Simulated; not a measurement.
Theory: DFT PBE, scalar-relativistic, plane waves, PAW. Cutoff 420 eV, Γ-centred meshes of about 0.25 Å⁻¹ or finer for metals and 0.3 Å⁻¹ for insulators (2π included), Gaussian smearing. No spin polarisation.

These are static total energies at zero pressure.

Compare these two cells of Ge3Cl2, each relaxed at this level.

A. Space group P-3m1 (No. 164), trigonal, a = 4.012 Å, c = 11.910 Å. Around Ge on a site of symmetry 3m lie 3 Ge at 2.42 Å; Ge on a site of symmetry -3m has 6 Cl at 2.72 Å; Cl is surrounded by 3 Ge at 2.72 Å.

B. Space group P-3m1 (No. 164), trigonal, a = 4.158 Å, c = 20.277 Å. Around Ge on its first site lie 1 Cl at 2.18 Å and 3 Ge at 2.50 Å; Ge on its second site has 1 Cl at 2.18 Å and 3 Ge at 2.52 Å; Ge on its third site is surrounded by 4 Ge at 2.49–2.52 Å; around Cl on its first site lies 1 Ge at 2.18 Å; Cl on its second site is surrounded by 1 Ge at 2.18 Å.

**Question.** Which would you expect to be lower, and how large is the difference?

**Answer.** B is lower, by 170 meV/atom. A has space group P-3m1 (No. 164), 33.2 Å³/atom and no gap on its mesh; B has space group P-3m1 (No. 164), 30.4 Å³/atom and no gap. Counting Cl atoms around Ge (those within 1.25 times the shortest such distance or 1.15 times the sum of covalent radii; the shortest distance is added where it is long for a bond; a slash parts the counts of unlike sites), A has Ge 4 from 4.8 Å/6 from 2.7 Å and B has Ge 1/3 from 3.8 Å. A and B both hold Ge–Ge nets. Both come from trial cells of a structure search.

No dispersion correction is applied, so the spacing and binding between layers, chains or molecules are poorly described (P-3m1 at 33.2 Å³/atom, P-3m1 at 30.4 Å³/atom), and this can change margins and order among such cells. The zero gap of P-3m1 at 33.2 Å³/atom, P-3m1 at 30.4 Å³/atom may come from the functional, which often closes small gaps, or the cell may be a true semimetal. With atoms moved at random, B came back. A had no clear such test and can be a saddle point.

Cost: of two of the runs behind this (PBE cell relaxation; inputs of 5 to 10 atoms), the shorter needed 2.4 min of wall time and the longer 6.8 min, on one thread of Intel Xeon Platinum 8259CL (Skylake/Cascade Lake). Launch command: `dft run input.yaml --threads 1 --pin off --max-ram 2560MiB --backend cpu --events-out ev --progress --plain --runs-dir out`. The hosts were shared with other jobs. The program was a development build.
